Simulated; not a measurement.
SiN, a known structure type with other elements, at an estimated volume

```
N Si
1.0
     4.16696    0.00000    0.00000
     0.00000    3.49987    0.00000
     1.94588    0.00000    7.53200
N Si
4 4
Direct
  0.74870 0.04750 0.07780
  0.75130 0.54750 0.42220
  0.25130 0.95250 0.92220
  0.24870 0.45250 0.57780
  0.09608 0.12100 0.10635
  0.40392 0.62100 0.39365
  0.90392 0.87900 0.89365
  0.59608 0.37900 0.60635
```

Level: PBE, no spin polarisation; 420 eV; 6×7×4 Γ-centred mesh; fermi-dirac occupations (width 0.0569 eV); the program, fixed geometry.

Question: Where is the largest force?

Answer: The largest is on N1 (and as large on other atoms): 12.23 eV/Å, components (-9.54, 2.24, 7.31). It makes 139° with the line to a nearest neighbour, Si7 at 1.53 Å, pointing away from it.

Question: How is the charge shared?

Answer: Bader charges in e: Si +2.09, N -2.09. In the mean Si gives up most and N takes most.

Question: Is it stable against the elements?

Answer: 1.55 eV an atom against the elements' usual phases (free molecules for gases, crystals otherwise, with no correction for O₂ or N₂), so at this geometry it isn't bound against them. Relaxing would lower it.

Question: What happens at the Fermi level?

Answer: It is a metal, with about 2.9 states/eV a cell as the mean within 0.25 eV of the Fermi level, mostly N p (53 %), Si s (21 %) and Si p (20 %).

Question: Is the cell too large or too small?

Answer: The pressure is 46.1 GPa (compression positive), so with the atoms held at these fractions the cell would first expand; the forces are large, so a full relaxation may end otherwise. The principal stresses 10.2, 53.4, 74.7 GPa differ, so its shape would change too.

Origin: a known structure type with other elements, at an estimated volume, so it need not be a known compound. Caveats: many states at the Fermi level without spin polarisation, so a magnetic state may lie lower; atoms or cell far from equilibrium.

The run behind this (8 atoms in its input) needed 3.4 min of wall time on one thread (processor not recorded). The program was a development build.
